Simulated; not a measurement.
Method: DFT PBE, scalar-relativistic, plane waves, PAW. All cells share a 420 eV cutoff and Γ-centred k meshes spaced at most about 0.3 Å⁻¹ (about 0.25 or finer for metals, 2π included). No spin polarisation.

These are static total energies at zero pressure.

Two relaxed structures of Ca₂AlO₂:

A.

```xyz
5
Lattice="4.5044 0.0000 0.0000 0.0000 4.5044 0.0000 0.0000 0.0000 4.4311" Properties=species:S:1:pos:R:3 pbc="T T T"
Ca    0.0000    2.2522    2.2155
Ca    2.2522    0.0000    2.2155
Al    0.0000    0.0000    0.0000
O     0.0000    2.2522    0.0000
O     2.2522    0.0000    0.0000
```

B.

```xyz
5
Lattice="4.1100 0.0000 0.0000 0.0000 4.1100 0.0000 0.0000 0.0000 5.4522" Properties=species:S:1:pos:R:3 pbc="T T T"
Ca    0.0000    2.0550    2.7261
Ca    2.0550    0.0000    2.7261
Al    0.0000    0.0000    0.0000
O     2.0550    2.0550    1.4767
O     2.0550    2.0550    3.9755
```

Problem. Which form is favoured at zero pressure, and by what margin per atom?

Solution. A is lower, by 0.32 eV/atom. A has space group P4/mmm (No. 123), 18.0 Å³/atom and no gap on its mesh; B has space group P4/mmm (No. 123), 18.4 Å³/atom and no gap. Counting O atoms around Al and Ca (those within 1.25 times the shortest such distance or 1.15 times the sum of covalent radii; the shortest distance is added where it is long for a bond), A has Ca 2, Al 4 from 2.3 Å and B has Ca 4, Al 8 from 3.3 Å. Both come from invented guesses. The lowest form computed isn't among them: it has space group P-3m1 (No. 164), 21.4 Å³/atom and lies 0.51 eV/atom below the best shown.

In P4/mmm at 18.0 Å³/atom, P4/mmm at 18.4 Å³/atom an odd number of electrons in the primitive cell allows no gap without spin; a larger cell or a magnetic state could open one. A magnetic state wasn't ruled out in cells without spin, among them P4/mmm at 18.0 Å³/atom, P4/mmm at 18.4 Å³/atom. Cells relaxed within their symmetry can be saddle points. Some candidate types were left out of the draw beforehand, so a known form may be missing.
